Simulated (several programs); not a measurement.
## What each method gives for InP (wurtzite)

InP (wurtzite), relaxed with r2SCAN in the unnamed code, was computed with several methods. Space group P6_3mc (No. 186), hexagonal; conventional cell a = 4.170 Å, c = 6.845 Å, 25.77 Å³ an atom. Around In lie 4 P at 2.56 Å; around P lie 4 In at 2.56 Å. The calculation is spin-unpolarised, and the structure need not be a phase that has been made.

```
In P
1.0
     4.17026    0.00000    0.00000
    -2.08513    3.61155    0.00000
     0.00000    0.00000    6.84488
In P
2 2
Direct
  0.33333 0.66667 0.00025
  0.66667 0.33333 0.50025
  0.33333 0.66667 0.37475
  0.66667 0.33333 0.87475
```

Gaps and times are for a single point on this cell; volume and bulk modulus come from each method's own relaxation or energy curve at fixed shape, which is too stiff where a cell has free coordinates or axes. Times are rough, from shared hosts (Arm Neoverse V1; Intel Xeon Platinum 8375C CPU @ 2.90GHz; NVIDIA H100 80GB HBM3), and each method has its own mesh and cell size. A dagger marks a closed or tiny gap in a crystal that DFT finds insulating: a failure of the method or a wrong SCF state. A double dagger marks a value from a curve with shape and coordinates held. PM6 (MOPAC), PM7 (MOPAC), GFN2-xTB (tblite) treat a cluster of cells at its zone centre, which samples few k points: where these miss a band edge, the gap comes out too large for that reason alone. Gaps from k meshes are read at a limited set of points (mesh, symmetry points, PBE's band edges), so each method's own least gap may be somewhat smaller. Force fields have no electrons; where one was fitted to this phase, its volume and modulus reflect the fit. xTB and the PM methods were fitted mostly to molecules, and can miss a solid's gap by electronvolts. Minimal bases can be far off for gaps. Times of the plane-wave ladder aren't listed, since it ran on unlike processors and cards. GLLB-SC's gap includes the derivative discontinuity. G0W0 is at finite bands, cutoff and mesh. d marks a direct gap, i an indirect one (no mark: not told apart), a dash a value that wasn't computed or didn't pass its checks.

```csv
method,kind,gap (eV),own volume (Å³/atom),bulk modulus (GPa),atoms computed,processor time
PBEsol,semilocal,–,25.38,–,4,–
InP.vashishta (LAMMPS),force field,–,25.84,64‡,4,–
light PBE (260 eV and a coarse mesh),light plane-wave,0.68 d,–,–,4,3.4 s
PM7 (MOPAC),semi-empirical,6.60,–,–,cluster,–
PM6 (MOPAC),semi-empirical,8.53,–,–,cluster,–
PBE,semilocal,0.65 d,26.44,59‡,4,–
LDA,semilocal,0.41 d,–,–,4,–
PBE/SZV (CP2K),small basis,0.84 d,27.74‡,58‡,4,–
r2SCAN,semilocal,1.10 d,25.77,68‡,4,–
GFN2-xTB (tblite),tight binding,0.12†,–,–,cluster,–
G0W0@PBE (180 eV screening cutoff),many-body,1.11,–,–,4,–
PBE/DZVP (CP2K),small basis,0.60 d,26.66‡,59‡,4,–
GLLB-SC (GPAW),model potential,1.44,–,–,4,–
G0W0@HSE06 (180 eV screening cutoff),many-body,1.56,–,–,4,–
G0W0@PBE0 (180 eV screening cutoff),many-body,1.72,–,–,4,–
G0W0@r2SCAN (260 eV screening cutoff),many-body,1.39,–,–,4,–
PBE/single zeta (GPAW),small basis,0.72 d,–,–,4,–
PBE+SOC,semilocal,0.62 d,–,–,4,–
PBE0,hybrid,2.02 d,–,–,4,–
HSE06,hybrid,1.42 d,–,–,4,–
```

Against HSE06 (1.42 eV) and with closed or daggered gaps left aside, the nearest gap at the points sampled is that of GLLB-SC (GPAW) (+0.02 eV) and the farthest that of PM6 (MOPAC) (+7.11 eV). HSE06 is only a yardstick of convenience, and nearness to it can be luck.

Volumes against r2SCAN's: PBEsol -1.5 %, InP.vashishta (LAMMPS) +0.3 %, PBE +2.6 %.

Runs without a result: GFN1-xTB (tblite) (single point).

Only the rows marked +SOC include spin-orbit coupling.
